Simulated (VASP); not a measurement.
A run of VASP 6.6.1:

File INCAR:

```
PREC = Accurate
ENCUT = 520
EDIFF = 1E-6
ISMEAR = 0
SIGMA = 0.1
LREAL = F
LASPH = T
NELM = 100
ALGO = Normal
ISIF = 2
LWAVE = F
LCHARG = T
GGA = PE
LELF = T
LVHAR = T
NBANDS = 16
```

File KPOINTS:

```
Automatic mesh
0
Gamma
  6 6 6
```

POSCAR

```
ScS
1.0
   -1.9720152900      1.9720152900      2.6643084000
    1.9720152900     -1.9720152900      2.6643084000
    1.9720152900      1.9720152900     -2.6643084000
Sc S
1 1
Direct
    0.2500000000      0.7500000000      0.5000000000
    0.0000000000      0.0000000000      0.0000000000
```

Potentials or basis: VASP PAW PBE potentials, release 64 (Sc_sv, S).

Run with:

```console
$ cat potpaw_PBE.64/Sc_sv/POTCAR potpaw_PBE.64/S/POTCAR > POTCAR
$ mpirun -np 1 vasp_std > vasp.out
```

Hardware: 1 thread of Intel(R) Xeon(R) Platinum 8375C CPU @ 2.90GHz (Ice Lake) (shared host).

Task: Estimate the wall time of this run.

Result: It took 25 s on 1 thread of Intel(R) Xeon(R) Platinum 8375C CPU @ 2.90GHz (Ice Lake) (shared host), peak memory 0.17 GiB. Counts: scf iterations 13, k points 30.
